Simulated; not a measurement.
The calculation used an electronic-structure code, DFT PBE, scalar-relativistic, plane waves, PAW. Settings: cutoff 420 eV, Γ-centred meshes spaced at most about 0.3 Å⁻¹, and about 0.25 Å⁻¹ or finer for metals (2π included), Gaussian smearing. No spin polarisation in the final relaxations.

These are static total energies at zero pressure. All come from trial cells, and lower structures may exist.

**Question.** Order these relaxed structures of SnSeS by energy, lowest first, with the energy over the lowest of them.
A.

Space group Amm2 (No. 38). a = 3.942 Å, b = 3.821 Å, c = 13.450 Å, α = 90.00°, β = 90.00°, γ = 90.00°
```csv
atom,site,symmetry,x,y,z
Sn,2b,mm2,0.5000,0.5000,0.4417
Se,2a,mm2,0.0000,0.0000,0.0644
S,2b,mm2,0.5000,0.0000,0.3273
```

B.

Space group P-6m2 (No. 187). a = 3.955 Å, b = 3.955 Å, c = 10.546 Å, α = 90.00°, β = 90.00°, γ = 120.00°
| atom | site | symmetry | x | y | z |
| --- | --- | --- | --- | --- | --- |
| Sn | 2g | 3m. | 0.0000 | 0.0000 | 0.6863 |
| Se | 1e | -6m2 | 0.6667 | 0.3333 | 0.0000 |
| Se | 1f | -6m2 | 0.6667 | 0.3333 | 0.5000 |
| S | 2h | 3m. | 0.3333 | 0.6667 | 0.1796 |

C.

Space group P4/mmm (No. 123). a = 4.025 Å, b = 4.025 Å, c = 5.003 Å, α = 90.00°, β = 90.00°, γ = 90.00°
```csv
atom,site,symmetry,x,y,z
Sn,1b,4/mmm,0.0000,0.0000,0.5000
Se,1d,4/mmm,0.5000,0.5000,0.5000
S,1a,4/mmm,0.0000,0.0000,0.0000
```

D.

Space group P4/nmm:1 (No. 129). a = 3.924 Å, b = 3.924 Å, c = 9.407 Å, α = 90.00°, β = 90.00°, γ = 90.00°
```json
{"atom": "Sn", "site": "2c", "symmetry": "4mm", "x": "0.5000", "y": "0.0000", "z": "0.6727"}
{"atom": "Se", "site": "2a", "symmetry": "-4m2", "x": "0.0000", "y": "0.0000", "z": "0.0000"}
{"atom": "S", "site": "2c", "symmetry": "4mm", "x": "0.5000", "y": "0.0000", "z": "0.3864"}
```

**Answer.** A (0 meV/atom), D (84 meV/atom), B (262 meV/atom), C (431 meV/atom). Forms: A Amm2; D P4/nmm; B P-6m2; C P4/mmm. Counting S or Se atoms around Sn (for each partner element, those within 1.25 times its shortest distance or 1.15 times the sum of covalent radii, where it is the nearest in units of that sum or under 1.3): A has Sn 4; D has Sn 5; B has Sn 6; C has Sn 6.

Weakly bound directions are ill-defined at this level, which has no dispersion term (Amm2, P4/nmm, P-6m2), and this can change margins and order among such cells. Cells relaxed within their symmetry can be saddle points. Some types were kept out of the candidates beforehand, so the set may lack a known form.

Cost: 4 of the runs behind this (PBE cell relaxation; inputs of 3 to 6 atoms) needed 34 to 94 s of wall time each, on one thread of Intel Xeon 6975P-C (Granite Rapids). Launch command of the longest: `dft run input.yaml --threads 1 --pin off --max-ram 2560MiB --backend cpu --events-out ev --progress --plain --runs-dir out`. The hosts were shared, so the times are rough. The program was a development build.
